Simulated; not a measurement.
input.yaml

```yaml
crystal:
  lattice:
    - [3.193855278, 0.0, 0.0]
    - [-1.596927639, 2.7659598068, 0.0]
    - [0.0, 0.0, 10.251628276]
  atoms:
    - { symbol: Zr, position: [0.0, 0.0, 0.0] }
    - { symbol: Zr, position: [0.0, 0.0, 0.5] }
    - { symbol: Zr, position: [0.3333333333, 0.6666666667, 0.25] }
    - { symbol: Zr, position: [0.6666666667, 0.3333333333, 0.75] }
hamiltonian:
  xc: r2scan
  pseudopotentials:
    kind: paw
    paw:
      Zr: "pseudopotentials/Zr.paw"
basis:
  ecutwfc: 500
  fft_grid_basis: typed
kpoints:
  mp_grid: { grid: [13, 13, 4], shift: [0, 0, 0] }
magnetization:
  spin_polarized: false
scf:
  occupations: { method: fermi_dirac, width: 0.1 }
  lower_state_search: "off"
output:
  stress: true
```

Output

```
Engine: dft, x86_64-unknown-linux-gnu
Pseudopotentials: kind: paw
Pseudopotential: Zr, paw, valence charge 12, recommended cutoff 500 eV (meta_gga) 
Functional definition: r2SCAN
  parameter k0 = 0.174
  parameter k1 = 0.065
  parameter a1 = 4.9479
  exchange = r2scan_x(k0 = k0, k1 = k1, a1 = a1)
  correlation = r2scan_c
Crystal: 4 atoms, lattice volume = 90.564 Å³
Basis set: ecut = 500 eV, 2299 PW (Γ), exchange–correlation on 96×96×300 points (64 copies of the dense FFT grid, shifted against one another)
Bands: 29, of which v1, the nominal top of the filled ones, is band 24 counted from 1 (23 counted from 0)
Symmetry: 24 space group operations
Space group: P63/mmc (ITA 194), of the structure as read, at distance tolerance 4.5e-5 Å
k-points: 63 of 676
Non-local potential: Zr, projectors of the file, l = 0: 3, l = 1: 2, l = 2: 2, l = 3: 2
PAW form: soft (Blöchl's): semilocal exchange-correlation on the pseudo side does not see the compensation charge
PAW frozen core: Zr, regenerated for the run's functional (the file was generated under x = pbe(κ = 0.804, μ = 0.2195149727645171), c = pbe(β = 0.06672455060314922))
PAW one-centre angular grid: Zr, 590 points (default); XC on 160 Gauss nodes
Initial density: superposition of atomic densities (neutral atoms: chi_scale 0, normalization atom), corrected by the library's trained network
Initial wavefunctions: pseudopotential atomic-orbital guess
Functional: x = r2scan, c = r2scan; τ floored in thin density (d = 2e-4 eV/Å³)
SCF iter   1: F=-16779.893746 eV  HF=-16779.791477 eV  |F-HF|=1.02e-1  |Δ(HF+E_count)|=         —  Δρ=6.93e-3  dr2=4.40e-2  dr2_τ=2.21e-2  ethr=1.77e-3  ⟨swp⟩=4.0  Hψ=7458  notcnv=0
SCF iter   2: F=-16779.912657 eV  HF=-16779.914732 eV  |F-HF|=2.07e-3  |Δ(HF+E_count)|=   1.23e-1  Δρ=4.60e-3  dr2=1.61e-2  dr2_τ=7.69e-4  ethr=9.16e-5  ⟨swp⟩=2.0  Hψ=4407  notcnv=0
SCF iter   3: F=-16779.915435 eV  HF=-16779.916359 eV  |F-HF|=9.24e-4  |Δ(HF+E_count)|=   1.63e-3  Δρ=8.73e-4  dr2=1.70e-3  dr2_τ=2.64e-4  ethr=3.35e-5  ⟨swp⟩=2.1  Hψ=3276  notcnv=0
SCF iter   4: F=-16779.916383 eV  HF=-16779.916470 eV  |F-HF|=8.71e-5  |Δ(HF+E_count)|=   1.11e-4  Δρ=3.75e-4  dr2=1.71e-4  dr2_τ=2.26e-5  ethr=3.55e-6  ⟨swp⟩=2.0  Hψ=2494  notcnv=0
SCF iter   5: F=-16779.916471 eV  HF=-16779.916474 eV  |F-HF|=2.93e-6  |Δ(HF+E_count)|=   4.40e-6  Δρ=1.17e-4  dr2=1.58e-5  dr2_τ=1.05e-6  ethr=3.55e-7  ⟨swp⟩=2.0  Hψ=2553  notcnv=0
SCF iter   6: F=-16779.916476 eV  HF=-16779.916476 eV  |F-HF|=1.96e-7  |Δ(HF+E_count)|=   1.60e-6  Δρ=3.07e-5  dr2=9.18e-7  dr2_τ=4.34e-8  ethr=3.30e-8  ⟨swp⟩=2.4  Hψ=2765  notcnv=0
SCF iter   7: F=-16779.916476 eV  HF=-16779.916476 eV  |F-HF|=7.28e-10  |Δ(HF+E_count)|=   2.96e-7  Δρ=5.47e-6  dr2=3.19e-8  dr2_τ=1.11e-9  ethr=2.08e-10  ⟨swp⟩=3.0  Hψ=7383  notcnv=0
SCF 1 converged in 7 iterations: F = -16779.916476 eV  dr2 = 3.19e-8
SCF converged after 7 iterations
Free energy (F): -16779.916476 eV
Harris-Foulkes:  -16779.916476 eV  (|F-HF|=7.28e-10)
Internal energy: -16779.733267 eV  (E = F + TS)
E sigma→0 (E₀):  -16779.824872 eV
Entropy (-TS):   -0.183209 eV (-45.802 meV/atom)
Fermi energy:    14.413929 eV
--- Per-component energies (eV) ---
  E_band       = -401.266606
  E_kinetic    = 1331.067561
  E_local      = -2446.478778  (includes V_loc(G=0)·N_el)
  E_nonlocal   = 320.604175
  E_hartree    = 755.836907
  E_xc         = -621.856833
  E_vxc        = -843.281494  (∫ρ·V_xc dr)
  E_paw        = -11884.504429  (= ΣΔE_a)
  E_vpaw       = -324.720882  (= ΣTr[D̂ρ^β])
  E_aug_tail   = 0.000039  (compensation charges beyond the density's cutoff)
  E_vtau       = 49.869284  (kinetic-family band-sum trace: ∫τ·v_τ [+ j·A + Jᵃ·Aᵃ] dr)
  E_ewald      = -4233.742942
  E_core_change = -0.658967  (= ΣΔE_core)
  E_smearing   = -0.183209  (= −TS)
  E_closure    = -0.000000  (closes the sum)
  Σ components = -16779.916476   (vs F -16779.916476, Δ=0.00e0)
--- Stress (GPa, compression-positive) ---
        3.966749       0.000000       0.000000
        0.000000       3.966749       0.000000
        0.000000       0.000000       4.114411
  P = ⅓ Tr σ = 4.0160 GPa (40.160 kbar)
```

Launched by

```sh
dft run input.yaml --threads 1 --pin off --max-ram 3584MiB --backend cpu --events-out ev --progress --plain --runs-dir out
```

On 1 thread of Intel(R) Xeon(R) Platinum 8259CL CPU @ 2.50GHz (Skylake/Cascade Lake) (shared host) this took about 30 s of wall time and 29 s of CPU time.
